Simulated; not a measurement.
Level of theory: DFT PBE, scalar-relativistic, plane waves, PAW. Settings: cutoff 420 eV, Γ-centred meshes spaced at most about 0.3 Å⁻¹, and about 0.25 Å⁻¹ or finer for metals (2π included), Gaussian smearing. No spin polarisation.

Temperature and zero-point effects are left out.

Question: Which of these relaxed structures of Nb3WC4 is the lowest in energy?
1. Space group Cmmm (No. 65), orthorhombic, a = 6.304 Å, b = 8.911 Å, c = 3.148 Å. Nb on a site of symmetry 2/m is surrounded by 6 C at 2.23 Å, 8 Nb at 3.15 Å and 4 W at 3.15 Å; Nb on a site of symmetry mmm has 6 C at 2.25 Å, 10 Nb at 3.15 Å and 2 W at 3.15 Å; W has 6 C at 2.20–2.21 Å, 2 W at 3.15 Å and 10 Nb at 3.15 Å; around C on a site of symmetry m2m lie 1 W at 2.21 Å and 5 Nb at 2.23–2.25 Å; 1 more site not described.
2. Space group P6_3/mmc (No. 194), hexagonal, a = 3.119 Å, c = 20.969 Å. Around Nb on a site of symmetry -3m lie 6 C at 2.24 Å; Nb on a site of symmetry 3m is surrounded by 6 C at 2.20–2.27 Å, 9 Nb at 3.12–3.15 Å and 3 W at 3.21 Å; around W lie 6 C at 2.21 Å, 6 W at 3.12 Å and 6 Nb at 3.21 Å; C on its first site is surrounded by 6 Nb at 2.20–2.24 Å; 1 more site not described.
3. Space group P4/mmm (No. 123), tetragonal, a = 3.154 Å, c = 8.895 Å. Around Nb on a site of symmetry 4/mmm lie 6 C at 2.23–2.25 Å; Nb on a site of symmetry 4mm has 6 C at 2.21–2.23 Å, 4 W at 3.14 Å and 8 Nb at 3.15–3.16 Å; around W lie 6 C at 2.20–2.23 Å, 8 Nb at 3.14 Å and 4 W at 3.15 Å; C on a site of symmetry 4mm is surrounded by 1 W at 2.20 Å and 5 Nb at 2.23–2.25 Å; 2 more sites not described.

Answer: 2. The next of these, cell 1, lies 15 meV/atom higher. Counting C atoms around Nb and W (those within 1.25 times the shortest such distance or 1.15 times the sum of covalent radii, 1.27 where that leaves under three): cell 2 has Nb 6, W 6; cell 1 has Nb 6, W 6; cell 3 has Nb 6, W 6. All come from invented guesses.

For metals, differences of a few meV/atom aren't resolved. Spin–orbit coupling, which can matter for W, is left out. Cells relaxed within their symmetry can be saddle points. Some structure types and database cells were kept out of the candidates from the start, so a known form may be missing.
